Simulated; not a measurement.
# ¹⁷⁶Lu nuclear quadrupole resonance in LuPO4

Cell: an entry of the Crystallography Open Database (COD) (listed for 573 K), its atoms then relaxed with PBE in this cell.

Space group I4_1/amd:1 (No. 141); a = 6.7989, c = 5.9664 Å.

```csv
site,Wyckoff,site symmetry,x,y,z
Lu,4a,-4m2,0.0000,0.5000,0.2500
P,4b,-4m2,0.0000,0.0000,0.5000
O,16h,.m.,0.0000,0.1775,0.3371
```

One atom of each set is listed; the run and its k-mesh use a cell of 12 atoms with edges of 5.66, 5.66, 5.66 Å.

Method: Kohn–Sham DFT, r2SCAN, plane waves and PAW, scalar-relativistic, 500 eV cutoff, Γ-centred 5×5×5 k-points, Fermi–Dirac smearing 0.02 eV.

¹⁷⁶Lu: I = 7, Q = 4970 mb (year-2017 value). Static lattice, zero field.

Problem. At which frequencies do the ¹⁷⁶Lu NQR lines lie?

Solution. The lines follow from diagonalising the quadrupole Hamiltonian.

```tsv
site	atoms	V_zz (10²¹ V/m²)	C_Q (MHz)	η	line frequencies (MHz)
Lu	2	-2.44	-294	0.00	2.42, 7.26, 12.1, 16.9, 21.8, 26.6, 31.5
```

Problem. And for Lu-175 (I = 7/2, Q = 3490 mb) on Lu?

Solution. C_Q scales with Q to -206 MHz, with lines at 14.7, 29.5, 44.2 MHz.

An axis of threefold or higher order runs through Lu, so V_zz lies along it and η is zero.

The largest force is 0.5 eV/Å, so the atoms aren't at the calculated equilibrium and relaxing them would move these values. Without spin–orbit coupling the gradients at and beside Lu can be off by some per cent, at some sites by more.

Hardware: 1 thread of Arm Neoverse V2 (aarch64; 8 cores open to the job, memory cap 2.5 GiB, no GPU), a shared host with a load of 0.5 a core. Wall time 33 s, CPU time 33 s, peak memory 0.88 GiB.
